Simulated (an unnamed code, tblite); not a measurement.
LiTlS2: GFN1-xTB, run from Python

These are simulated results from tblite 0.8.0, not measurements. The cell was built from a prototype and was relaxed with r2SCAN in plane waves (unnamed code). It may be hypothetical. All runs are without spin polarisation.

The symmetry is P3m1 (No. 156, trigonal); conventional cell a = 4.064 Å, c = 6.691 Å, 23.93 Å³ an atom. Li is surrounded by 4 S at 2.40–2.57 Å; Tl is surrounded by 4 S at 2.41–2.63 Å; S is surrounded by 1 Li at 2.57 Å and 3 Tl at 2.63 Å; S is surrounded by 3 Li at 2.40 Å and 1 Tl at 2.41 Å.

tblite solves periodic systems at the zone centre alone, so the script builds a cluster of 3×3×2 conventional cells (72 atoms), which folds in a coarse mesh of k points.

Input script:

```python
import json
from ase import Atoms
from ase.build import make_supercell
from ase.units import Bohr, GPa, Hartree
from tblite.interface import Calculator

atoms = Atoms(['Li', 'Tl', 'S', 'S'],
              cell=[[4.06445495, 0.0, 0.0], [-2.03222748, 3.51992124, 0.0], [0.0, 0.0, 6.69116189]],
              scaled_positions=[[0.333333333, 0.666666667, -0.029706676], [0.666666667, 0.333333333, 0.532335318], [0.333333333, 0.666666667, 0.354455299], [0.666666667, 0.333333333, 0.892916059]],
              pbc=True)
cluster = make_supercell(atoms, [[3, 0, 0], [0, 3, 0], [0, 0, 2]])
calc = Calculator('GFN1-xTB', cluster.numbers, cluster.positions / Bohr, lattice=cluster.cell[:] / Bohr, periodic=cluster.pbc)
calc.set('temperature', 0.02 / Hartree)
calc.set('max-iter', 150)
res = calc.singlepoint()
levels = res.get('orbital-energies') * Hartree
nv = round(res.get('orbital-occupations').sum() / 2)
cells = len(cluster) // len(atoms)
out = {'energy_per_cell': res.get('energy') * Hartree / cells, 'homo': levels[nv - 1], 'lumo': levels[nv],
       'stress': (-res.get('virial') * Hartree / cluster.get_volume() / GPa).tolist(), 'charges': res.get('charges')[:len(atoms)].tolist(), 'electrons': 2 * nv / cells}
json.dump(out, open('results.json', 'w'))
for key, value in out.items():
    print(key, value)
```

Command: `python run.py`.

What it printed:

```
------------------------------------------------------------
  cycle        total energy    energy error   density error
------------------------------------------------------------
      1     -158.1175673157  -1.5797833E+02   6.3522259E-01
      2     -162.1483565683  -4.0307893E+00   3.0724074E-01
      3     -164.2076698824  -2.0593133E+00   1.8728439E-01
      4     -164.7250890330  -5.1741915E-01   6.7393965E-02
      5     -164.5447291372   1.8035990E-01   6.5261303E-02
      6     -164.3657351318   1.7899401E-01   7.9467181E-02
      7     -164.7411391401  -3.7540401E-01   1.0946013E-02
      8     -164.7068953725   3.4243768E-02   2.6819793E-02
      9     -164.7422928581  -3.5397486E-02   9.0278741E-03
     10     -164.7413679509   9.2490719E-04   9.8149521E-03
     11     -164.7463929380  -5.0249871E-03   3.2685231E-03
     12     -164.7470166202  -6.2368218E-04   1.8197720E-04
     13     -164.7470138822   2.7380091E-06   2.8017109E-04
     14     -164.7470168120  -2.9298626E-06   1.6938465E-04
     15     -164.7470183868  -1.5747354E-06   4.0163643E-05
     16     -164.7470184452  -5.8447796E-08   2.3932196E-05
     17     -164.7470184714  -2.6228889E-08   1.0794514E-05
------------------------------------------------------------

energy_per_cell -249.05526199943836
homo -10.428853062179623
lumo -10.42885306099865
stress [[0.9848412891195891, -7.0573495270357795e-06, -2.665002409762715e-07], [-7.057349527051491e-06, 0.98483309023972, 1.4571598368688678e-07], [-2.665002410118454e-07, 1.4571598382710573e-07, 1.8786449937961927]]
charges [0.17215394070160928, 0.4138626013267883, -0.2681674455840038, -0.3178125292867323]
electrons 16.0
```

The cycle table is in hartree for the whole cluster, and the lines after it are in eV (the energy for one cell). The printed stress is in GPa and positive in compression, and the pressure is its mean diagonal.

GFN1-xTB gives no gap at the points read. On the same cell, plane-wave PBE (unnamed code, 12×12×4 k points and the special points) gives a gap of 0.08 eV and r2SCAN a gap of 0.35 eV; on shared hosts these took about 9.1 and 21 core-seconds on the 4-atom cell. Spin-orbit coupling, left out in all these runs, can cut or reorder the gap by tenths of an eV, up to about 1 eV with Pb or Bi.

The same script was run on cells scaled at fixed shape and fractional coordinates:

| volume (Å³/atom) | energy (meV/atom) | pressure (GPa, positive in compression) | gap (eV) |
| --- | --- | --- | --- |
| 21.06 | 92.9 | 10.08 | 0.00 |
| 22.50 | 26.9 | 4.93 | 0.00 |
| 23.93 | 0.0 | 1.28 | 0.00 |
| 25.37 | 1.0 | -1.36 | 0.00 |
| 26.80 | 22.3 | -3.30 | 0.00 |

A Birch-Murnaghan fit puts the minimum at 24.57 Å³/atom, 2.7 % above the given cell, with a bulk modulus of 45.9 GPa at fixed shape.

xTB was fitted mostly to molecules, and a small cluster samples few k points, so gaps, pressures and kinks along a curve can be far from a solid's.

Spin-orbit coupling is left out; in compounds of Pb, Bi, Tl or Hg it can lower a gap by up to about 1 eV, split its edges or invert the bands.
